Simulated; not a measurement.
**What moves the spin moment of the cell of CrN?**

```yaml
crystal:
  lattice:
    - [0.00000, 2.07311, 2.07311]
    - [2.07311, 0.00000, 2.07311]
    - [2.07311, 2.07311, 0.00000]
  atoms:
    - { symbol: Cr, position: [0.00000, 0.00000, 0.00000] }
    - { symbol: N, position: [0.50000, 0.50000, 0.50000] }
```

Atom numbers follow the list: Cr1, N2.

The structure comes from a relaxation in the same program, started in the rocksalt type, and has space group Fm-3m. Whether it is a known phase or the ground state wasn't checked.

The magnetic state is the one reached from the start moments; no search over orders was made, so it needn't be the ground state.

Method: DFT, PBE, all-electron LAPW, scalar-relativistic.

Sampling and basis: a Γ-centred 13×13×13 k mesh, Fermi–Dirac smearing of 0.08 eV, basis error target 1 meV/atom, spin-polarised from start moments Cr1 3 μB.

In this reference run the spin moment of the cell is 2.48 μB. Each change below is made alone, on the same k mesh, with fractional coordinates held unless an atom is moved; x, y and z are the Cartesian axes. Moments of metals move by some hundredths of a μB with the k mesh.

**Question.** One change shifts the spin moment of the cell by -0.49 μB. Which?
A. volume scaled by 1.02
B. functional pbesol
C. volume scaled by 0.9405
D. atom 1 (Cr) moved by (0.0000, 0.0000, 0.0800) Å
E. volume scaled by 0.98
F. x and y strained by -4 %, z held

**Answer.** F. The others give: atom 1 (Cr) moved by (0.0000, 0.0000, 0.0800) Å, -0.01 μB; volume scaled by 0.98, -0.10 μB; functional pbesol, -0.18 μB; volume scaled by 0.9405, -0.36 μB; volume scaled by 1.02, +0.08 μB.

Timing: 7 timed runs behind this (inputs of 2 atoms) took 30 to 49 s of wall time each (median 32 s), on one thread (processor not recorded). The program was a development build.
